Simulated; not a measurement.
These are results of DFT PBE, scalar-relativistic, plane waves, PAW, not measurements. Settings: cutoff 420 eV, Γ-centred meshes spaced at most about 0.3 Å⁻¹, and about 0.25 Å⁻¹ or finer for metals (2π included), Gaussian smearing. Spin is collinear in cells that carry moments; the others ran without spin or lost their moments.

Temperature and zero-point effects are left out.

Two forms of VMoSe₄ were relaxed alike.

A. (no moments)

```
CELL_PARAMETERS angstrom
5.75044 0.00000 0.00000
0.00000 3.31476 0.00000
-0.03914 0.00000 7.34619
ATOMIC_POSITIONS crystal
V 0.00000 0.00000 0.00000
Mo 0.50000 0.50000 0.00000
Se 0.32383 0.00000 0.77467
Se 0.83901 0.50000 0.77878
Se 0.16099 0.50000 0.22122
Se 0.67617 0.00000 0.22533
```

B. (parallel moments up to 0.9 μB)

```
CELL_PARAMETERS angstrom
3.32964 0.00000 0.00000
-1.66482 2.88355 0.00000
0.00000 0.00000 15.09781
ATOMIC_POSITIONS crystal
V 0.00000 0.00000 0.50000
Mo 0.00000 0.00000 0.00000
Se 0.33333 0.66667 0.11034
Se 0.66667 0.33333 0.39396
Se 0.66667 0.33333 0.60604
Se 0.33333 0.66667 0.88967
```

Question: Which is lower in energy, and by how much?

Answer: B is lower, by 123 meV/atom. A has space group P2/m (No. 10), 23.3 Å³/atom and no gap on its mesh; B has space group P-6m2 (No. 187), 24.2 Å³/atom and a gap of 0.12 eV. Counting Se atoms around Mo and V (those within 1.25 times the shortest such distance or 1.15 times the sum of covalent radii, 1.27 where that leaves under three), A and B both have V 6, Mo 6. Their magnetic states differ too, which can make part of the margin. Both come from invented guesses.

Weakly bound directions are ill-defined at this level, which has no dispersion term (P2/m, P-6m2), and this can change margins and order among such cells. Kohn–Sham gaps at this level usually fall short of measured ones. In P2/m an odd number of electrons in the primitive cell allows no gap without spin; a larger cell or a magnetic state could open one. No Hubbard U is applied to the 3d shell of V. Another magnetic order may lie lower. Cells relaxed within their symmetry can be saddle points.
